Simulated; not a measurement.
input.yaml

```yaml
crystal:
  lattice:
    - [14.0, 0.0, 0.0]
    - [0.0, 14.4, 0.0]
    - [0.0, 0.0, 14.8]
  atoms:
    - { symbol: Pa, position: [0.5, 0.5, 0.5], spin: 5.0 }
  symmetry: { detect: false, time_reversal: true }
hamiltonian:
  xc: blyp
  pseudopotentials:
    kind: paw
    paw:
      Pa: "pseudopotentials/Pa.paw"
basis:
  ecutwfc: 420
  fft_grid_basis: typed
kpoints:
  mp_grid: { grid: [1, 1, 1], shift: [0, 0, 0] }
magnetization:
  spin_polarized: true
scf:
  occupations: { method: fermi_dirac, width: 0.01 }
```

and its output:

```
Warning: where an SCF of this run starts from atoms to list the orders of its open shells, Pa (site 0, from 0) starts with 1.24 μB on its 5f shell and 1.76 μB on its 6d shell, in the place of the 5.00 μB that the deck gives it: its open shells can hold no more by Hund's first rule. To start from spheres of the given moment, type scf.initial_density.shell_occupations: []
band count auto-derived: 16 (N_el = 13.0; filled up to band 7; 13 by the electrons, moments and atoms)
Engine: dft, x86_64-unknown-linux-gnu
Pseudopotentials: kind: paw
Pseudopotential: Pa, paw, valence charge 13, recommended cutoff 420 eV (normal) 
Functional definition: BLYP
  parameter beta = 0.0042
  parameter a = 0.04918
  parameter b = 0.132
  parameter c = 0.2533
  parameter d = 0.349
  exchange = b88_x(beta = beta)
  correlation = lyp_c(a = a, b = b, c = c, d = d)
Crystal: 1 atoms, lattice volume = 2983.680 Å³
Basis set: ecut = 420 eV, 58327 PW (Γ), exchange–correlation on 192×200×200 points (8 copies of the dense FFT grid, shifted against one another)
Bands: 16, of which v1, the nominal top of the filled ones, is band 7 counted from 1 (6 counted from 0)
Symmetry: 1 space group operations
k-points: 1
Non-local potential: Pa, projectors of the file, l = 0: 3, l = 1: 2, l = 2: 2, l = 3: 3
PAW form: soft (Blöchl's): semilocal exchange-correlation on the pseudo side does not see the compensation charge
PAW frozen core: Pa, regenerated for the run's functional, and the local potential with it (the file was generated under x = pbe(κ = 0.804, μ = 0.2195149727645171), c = pbe(β = 0.06672455060314922))
PAW one-centre angular grid: Pa, 590 points (default); XC on 64 Gauss nodes
Initial density: superposition of atomic densities (neutral atoms: chi_scale 0, normalization atom)
Starting moments: Σ|m| = 5 μB on 1 of 1 site
Initial wavefunctions: pseudopotential atomic-orbital guess
Functional: x = b88, c = lyp
iter 1 solved again at ethr=9.01e-4 eV; its pass at ethr=3.10e-3 eV (dr2=1.17e-1 eV) is discarded
SCF iter   1: F=—  HF=-13673.204166 eV  |F-HF|=—  |Δ(HF+E_count)|=         —  Δρ=1.74e-3 (↑1.74e-3 ↓9.96e-5)  dr2=1.15e-1  dr2_m=2.10e-2  M=3.000 μB ∫|m|=3.000 μB  β_m=0.30  ethr=9.01e-4  ⟨swp⟩=3.5  Hψ=431  notcnv=0
Mixer restart at iter 1: flushing history
...
SCF iter  40: F=—  HF=-13674.396372 eV  |F-HF|=—  |Δ(HF+E_count)|=   8.51e-5  Δρ=9.14e-6 (↑9.14e-6 ↓6.62e-6)  dr2=1.75e-6  dr2_m=1.22e-6  M=3.000 μB ∫|m|=3.129 μB  ethr=1.10e-8  ⟨swp⟩=15.5  Hψ=407  notcnv=0
SCF iter  41: F=—  HF=-13674.397038 eV  |F-HF|=—  |Δ(HF+E_count)|=   6.66e-4  Δρ=1.45e-4 (↑1.45e-4 ↓2.17e-5)  dr2=1.55e-3  dr2_m=1.22e-4  M=3.000 μB ∫|m|=3.128 μB  ethr=1.10e-8  ⟨swp⟩=12.0  Hψ=372  notcnv=0
SCF iter  42: F=—  HF=-13674.396840 eV  |F-HF|=—  |Δ(HF+E_count)|=   1.98e-4  Δρ=2.64e-5 (↑2.64e-5 ↓5.32e-6)  dr2=6.28e-5  dr2_m=4.06e-6  M=3.000 μB ∫|m|=3.127 μB  ethr=1.10e-8  ⟨swp⟩=7.0  Hψ=312  notcnv=0
SCF iter  43: F=—  HF=-13674.396849 eV  |F-HF|=—  |Δ(HF+E_count)|=   9.60e-6  Δρ=9.69e-6 (↑9.69e-6 ↓2.60e-6)  dr2=6.71e-6  dr2_m=6.53e-7  M=3.000 μB ∫|m|=3.126 μB  ethr=1.10e-8  ⟨swp⟩=5.0  Hψ=250  notcnv=0
SCF iter  44: F=—  HF=-13674.396867 eV  |F-HF|=—  |Δ(HF+E_count)|=   1.73e-5  Δρ=4.84e-6 (↑4.84e-6 ↓2.14e-6)  dr2=1.59e-6  dr2_m=1.93e-7  M=3.000 μB ∫|m|=3.126 μB  ethr=1.10e-8  ⟨swp⟩=5.0  Hψ=252  notcnv=0
SCF iter  45: F=—  HF=-13674.396883 eV  |F-HF|=—  |Δ(HF+E_count)|=   1.61e-5  Δρ=2.64e-6 (↑2.64e-6 ↓1.14e-6)  dr2=4.24e-7  dr2_m=5.36e-8  M=3.000 μB ∫|m|=3.125 μB  ethr=1.10e-8  ⟨swp⟩=5.5  Hψ=254  notcnv=0
SCF iter  46: F=—  HF=-13674.396886 eV  |F-HF|=—  |Δ(HF+E_count)|=   3.09e-6  Δρ=1.16e-6 (↑1.16e-6 ↓7.18e-7)  dr2=5.63e-8  dr2_m=1.28e-8  M=3.000 μB ∫|m|=3.125 μB  ethr=7.69e-10  ⟨swp⟩=5.0  Hψ=235  notcnv=0
SCF iter  47: F=—  HF=-13674.396887 eV  |F-HF|=—  |Δ(HF+E_count)|=   9.48e-7  Δρ=1.10e-6 (↑1.10e-6 ↓3.79e-7)  dr2=7.73e-8  dr2_m=7.28e-9  M=3.000 μB ∫|m|=3.125 μB  ethr=4.33e-10  ⟨swp⟩=4.5  Hψ=226  notcnv=0
SCF iter  48: F=-13674.396887 eV  HF=-13674.396887 eV  |F-HF|=9.84e-9  |Δ(HF+E_count)|=   4.55e-7  Δρ=6.58e-7 (↑6.58e-7 ↓3.32e-7)  dr2=2.15e-8  dr2_m=3.69e-9  M=3.000 μB ∫|m|=3.125 μB  ethr=4.33e-10  ⟨swp⟩=3.5  Hψ=217  notcnv=0
SCF iter  49: F=-13674.396887 eV  HF=-13674.396887 eV  |F-HF|=9.84e-9  |Δ(HF+E_count)|=  7.28e-12  Δρ=6.58e-7 (↑6.58e-7 ↓3.32e-7)  dr2=2.15e-8  dr2_m=3.69e-9  M=3.000 μB ∫|m|=3.125 μB  ethr=1.65e-10  ⟨swp⟩=2.0  Hψ=184  notcnv=0
SCF 1 converged in 49 iterations: F = -13674.396887 eV  dr2 = 2.15e-8
iteration 49: the least curvature of the free energy that was read at this close is 0.000 (0.036 in the run's own bands): near zero (its residual is 0.008), and the free energy falls along no way that was tried (none was if the reading's last walks met no value under 0.05)
SCF converged after 49 iterations
Stability not told: the SCF's own minimisation came to no verdict on its close, and a probe of this close did not settle it; the lowest value that the minimisation read is 7.0e-3 (residual 1.7e-2): no lower mode is shown, and none is ruled out
Magnetization: 3.0000 μB (8.0000 up, 5.0000 down)
Absolute magnetization: 3.1207 μB (∫|ρ↑−ρ↓|, with the PAW one-centre terms)
Spin contamination: 0.0328 ħ² per cell (⟨S²⟩ above its minimum at these occupations)
Per-site moments (μB) at R_I (Å): [(2.999890847714513, 5.775)]
Free energy (F): -13674.396887 eV
Harris-Foulkes:  -13674.396887 eV  (|F-HF|=9.84e-9)
Internal energy: -13674.396887 eV  (E = F + TS)
E sigma→0 (E₀):  -13674.396887 eV
Entropy (-TS):   -0.000000 eV (-0.000 meV/atom)
Fermi energy:    -2.315094 eV
--- Per-component energies (eV) ---
  E_band       = -234.350245
  E_kinetic    = 235.761716
  E_local      = -1905.136492  (includes V_loc(G=0)·N_el)
  E_nonlocal   = 218.565917
  E_hartree    = 747.136964
  E_xc         = -216.949337
  E_vxc        = -154.707240  (∫ρ·V_xc dr)
  E_paw        = -12514.265805  (= ΣΔE_a)
  E_vpaw       = -123.112896  (= ΣTr[D̂ρ^β])
  E_aug_tail   = 0.000004  (compensation charges beyond the density's cutoff)
  E_ewald      = -239.619320
  E_core_change = 0.109466  (= ΣΔE_core)
  E_smearing   = -0.000000  (= −TS)
  E_closure    = -0.000000  (closes the sum)
  Σ components = -13674.396887   (vs F -13674.396887, Δ=0.00e0)
--- Band table (eV) ---
  k-point 0 ↑: bands = ["-45.3402", "-22.1506", "-22.1376", "-22.1231", "-3.8457", "-2.5803", "-2.5797", "-2.4489", "-2.1813", "-2.0916", "-2.0856", "-2.0506", "-2.0413", "-2.0156", "-1.8082", "-1.7392", "-1.6447", "-0.8308", "-0.8282", "-0.7832", "-0.0174", "0.5834", "0.6352"]
  k-point 0 ↓: bands = ["-44.2368", "-21.1609", "-21.1477", "-21.1023", "-3.4964", "-1.6592", "-1.6139", "-1.6049", "-1.5755", "-1.3774", "-1.3518", "-1.2907", "-1.1686", "-1.1071", "-1.0796", "-0.7903", "-0.6940", "-0.6768", "-0.5920", "-0.5869", "0.0132", "0.6440", "0.6573"]
```

The run behind this took 2.9 min on 2 threads (processor not recorded). The program was a development build.
